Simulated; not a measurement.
These are results of an electronic-structure code, DFT PBE, scalar-relativistic, plane waves, PAW, and for the lanthanide a 4f-in-core norm-conserving potential, not measurements. All cells share a 690 eV cutoff and Γ-centred k meshes spaced at most about 0.3 Å⁻¹ (about 0.25 or finer for metals, 2π included). No spin polarisation.

Temperature and zero-point effects are left out.

**Question.** Which of these relaxed structures of SmSi4 is the lowest in energy?
A. Space group P-6m2 (No. 187), hexagonal, a = 3.988 Å, c = 8.589 Å. Around Sm lie 6 Si at 3.00 Å; Si on a site of symmetry 3m is surrounded by 1 Si at 2.38 Å and 3 Sm at 3.00 Å; Si on a site of symmetry -6m2 has 3 Si at 2.30 Å; Si on a second site of symmetry -6m2 is surrounded by 5 Si at 2.30–2.38 Å.
B. Space group I4/mmm (No. 139), tetragonal, a = 8.679 Å, c = 3.308 Å. Around Sm lie 4 Si at 3.00 Å and 2 Sm at 3.31 Å; Si is surrounded by 4 Si at 2.52 Å, 1 Si at 2.68 Å, 1 Sm at 3.00 Å and 2 Si at 3.31 Å.

**Answer.** A. The other, B, lies 43 meV/atom higher. Counting Si atoms around Sm (those within 1.25 times the shortest such distance or 1.15 times the sum of covalent radii): A has Sm 6; B has Sm 4. A holds Si–Si nets (shortest 2.30 Å); B holds Si–Si chains (shortest 2.52 Å). Both come from invented guesses. Shaken at random and relaxed again, A falls into a cell with space group P-6m2 (No. 187), 0.53 eV/atom lower and the lowest form computed, so it is a saddle point or a shallow minimum. Even the lowest of the cells shown lies +0.44 eV/atom against the elements.

Cells without such a test can be saddle points. Some structure types and database cells were kept out of the candidates from the start, so a known form may be missing.

The lanthanide is trivalent by construction, without f bands, f moments or other valences. The reference runs of the other elements, and any phases without the lanthanide, used 420 eV, which shifts energies against them by under 10 meV/atom. The lanthanide's reference is the lowest of its hcp, dhcp and fcc cells.
